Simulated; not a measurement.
This trial cell of Al6O was written down by chemical analogy (P-3m1, No. 164). Its size is a guess.

```cif
data_structure
_symmetry_space_group_name_H-M 'P-3m1'
_symmetry_Int_Tables_number 164
_cell_length_a 2.8600
_cell_length_b 2.8600
_cell_length_c 13.8000
_cell_angle_alpha 90.000
_cell_angle_beta 90.000
_cell_angle_gamma 120.000
_cell_volume 97.76
loop_
_atom_site_label
_atom_site_type_symbol
_atom_site_symmetry_multiplicity
_atom_site_Wyckoff_symbol
_atom_site_fract_x
_atom_site_fract_y
_atom_site_fract_z
_atom_site_occupancy
Al1 Al 2 d 0.66667 0.33333 0.41600 1
Al2 Al 2 d 0.66667 0.33333 0.92300 1
Al3 Al 2 c 0.00000 0.00000 0.24600 1
O1 O 1 a 0.00000 0.00000 0.00000 1
```

Method: DFT PBE, scalar-relativistic, plane waves, PAW. Cutoff 420 eV, Gaussian smearing, Γ-centred meshes. Cell and atoms relax first on a coarse mesh, the cell is then made exact in the group found at 0.06 to 0.08 Å, and last on a converged mesh; the steps can't lower the symmetry of their start. No spin polarisation.

A guess keeps its type if space group and coordination stay and the shape of the cell changes little (axis ratios within about 15 %, angles within 6°); the volume may change.

Problem. Does it keep its structure type, or change into something else?

Solution. It keeps its type. The symmetry stays P-3m1 (No. 164). The volume per atom grows by 4.0 %, from 14.0 to 14.5 Å³. The shortest distance goes from 1.96 Å (Al–O) to 2.19 Å (Al–O). The ratio c/a of the conventional cell changes by a factor of 1.05. Counting neighbours within 15 % of an atom's shortest distance, the start has Al 3/12, O 6 and the end Al 3/12, O 6.

The zero of energy is the elements' standard structures at the same level (O₂ as a molecule); no fitted shifts are applied.

Problem. At what energy does it end?

Solution. −0.41 eV/atom.

The last run used a 12×12×2 mesh (in the run's order of axes) for its 7-atom cell and Gaussian smearing of 0.10 eV. Symmetry constrained the relaxation, so the result can be a saddle point. Another cell of the same search, in P3m1, lies 172 meV/atom lower, so this cell isn't the stable form at this level.

In counts of neighbours, a slash parts the counts of unlike sites.

Wall-clock times with 7 atoms in the input, where recorded: PBE single point (2 runs), 4.5 to 4.7 s each; PBE cell relaxation (3 runs), 7.6 to 29 s each. They ran on one thread of Intel Xeon 6975P-C (Granite Rapids). Launch command: `dft run input.yaml --threads 1 --pin off --max-ram 2560MiB --backend cpu --events-out ev --progress --plain --runs-dir out`. The times give a sense of scale, and aren't a controlled comparison. The hosts were shared, so the times are rough. The program was a development build.
